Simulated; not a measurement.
Computed with an electronic-structure code, DFT PBE, scalar-relativistic, plane waves, PAW. All cells share a 420 eV cutoff and Γ-centred k meshes spaced about 0.3 Å⁻¹ or finer (0.25 for metals, 2π included). No spin polarisation in the final relaxations.

Each of these unrelaxed guesses is relaxed in cell and atoms within its symmetry. A guess keeps its type if space group and coordination stay and the shape of the cell changes little (axis ratios within about 15 %, angles within 6°); the volume may change.

1. SiCl5

Space group Pm (No. 6). a = 4.345 Å, b = 6.028 Å, c = 7.416 Å, α = 90.00°, β = 96.66°, γ = 90.00°
```json
{"atom": "Si", "site": "1a", "symmetry": "m", "x": "0.4753", "y": "0.0000", "z": "0.3209"}
{"atom": "Cl", "site": "1a", "symmetry": "m", "x": "0.0542", "y": "0.0000", "z": "0.2151"}
{"atom": "Cl", "site": "1a", "symmetry": "m", "x": "0.9995", "y": "0.0000", "z": "0.9535"}
{"atom": "Cl", "site": "2c", "symmetry": "1", "x": "0.6944", "y": "0.3082", "z": "0.5092"}
{"atom": "Cl", "site": "1a", "symmetry": "m", "x": "0.3857", "y": "0.0000", "z": "0.0402"}
```

2. BeCd3Te4

Space group P-43m (No. 215). a = 6.140 Å, b = 6.140 Å, c = 6.140 Å, α = 90.00°, β = 90.00°, γ = 90.00°
```json
{"atom": "Be", "site": "1a", "symmetry": "-43m", "x": "0.0000", "y": "0.0000", "z": "0.0000"}
{"atom": "Cd", "site": "3c", "symmetry": "-42.m", "x": "0.5000", "y": "0.0000", "z": "0.5000"}
{"atom": "Te", "site": "4e", "symmetry": ".3m", "x": "0.2350", "y": "0.7650", "z": "0.7650"}
```

3. BeCd3Te4

Space group P-4m2 (No. 115). a = 4.345 Å, b = 4.345 Å, c = 12.290 Å, α = 90.00°, β = 90.00°, γ = 90.00°
```json
{"atom": "Be", "site": "1a", "symmetry": "-4m2", "x": "0.0000", "y": "0.0000", "z": "0.0000"}
{"atom": "Cd", "site": "2f", "symmetry": "2mm.", "x": "0.5000", "y": "0.5000", "z": "0.2500"}
{"atom": "Cd", "site": "1d", "symmetry": "-4m2", "x": "0.0000", "y": "0.0000", "z": "0.5000"}
{"atom": "Te", "site": "2g", "symmetry": "2mm.", "x": "0.0000", "y": "0.5000", "z": "0.1100"}
{"atom": "Te", "site": "2g", "symmetry": "2mm.", "x": "0.5000", "y": "0.0000", "z": "0.3700"}
```

4. LuF

Space group Pmmn:1 (No. 59). a = 4.562 Å, b = 4.823 Å, c = 7.113 Å, α = 90.00°, β = 90.00°, γ = 90.00°
```csv
atom,site,symmetry,x,y,z
Lu,2a,mm2,0.0000,0.0000,0.0079
Lu,2a,mm2,0.0000,0.0000,0.3851
F,4e,m..,0.0000,0.3941,0.0547
```

Question: Which guesses survive the relaxation?

Answer: Guesses 2 and 3 keep their type.

```csv
guess,kept,start group,end group,V start (Å³/atom),V end,"b/a and c/a, end over start",nearest neighbours start,nearest neighbours end
1,no,Pm,Pm,32.2,56.4,"0.83, 0.67","Cl 1/2/3, Si 2","Cl 1, Si 4"
2,yes,P-43m,P-43m,28.9,32.4,"1.00, 1.00","Be 4, Cd 4, Te 4","Be 4, Cd 4, Te 4"
3,yes,P-4m2,P-4m2,29.0,32.5,"1.00, 1.03","Be 4, Cd 4, Te 4","Be 4, Cd 4, Te 4"
4,no,Pmmn,Pmmn,19.6,18.4,"1.32, 1.38","F 1, Lu 2/3","F 8, Lu 2/6"
```

Neighbours count within 15 % of an atom's shortest distance; end groups are read at 0.02 Å (0.05 Å in metals).

No dispersion correction is applied, so the spacing and binding between layers, chains or molecules are poorly described (SiCl5 Pm). Spin–orbit coupling, which can matter for Te, is left out. In SiCl5 Pm an odd number of electrons in the primitive cell allows no gap without spin; a larger cell or a magnetic state could open one. A magnetic state wasn't ruled out in cells without spin, among them SiCl5 Pm. With atoms moved at random, BeCd3Te4 P-43m came back. Without a clear test, and held by symmetry: SiCl5 Pm, BeCd3Te4 P-4m2 and LuF Pmmn.

In counts of neighbours, a slash parts the counts of unlike sites.

Cost: 8 of the runs behind this (PBE cell relaxation; inputs of 6 to 8 atoms) took 43 s to 19 min of wall time each (median 2 min), on one thread of various AMD EPYC and Intel Xeon processors. Launch command: `dft run input.yaml --threads 1 --pin off --max-ram 2560MiB --backend cpu --events-out ev --progress --plain --runs-dir out`. The hosts were shared, and the program was a development build.
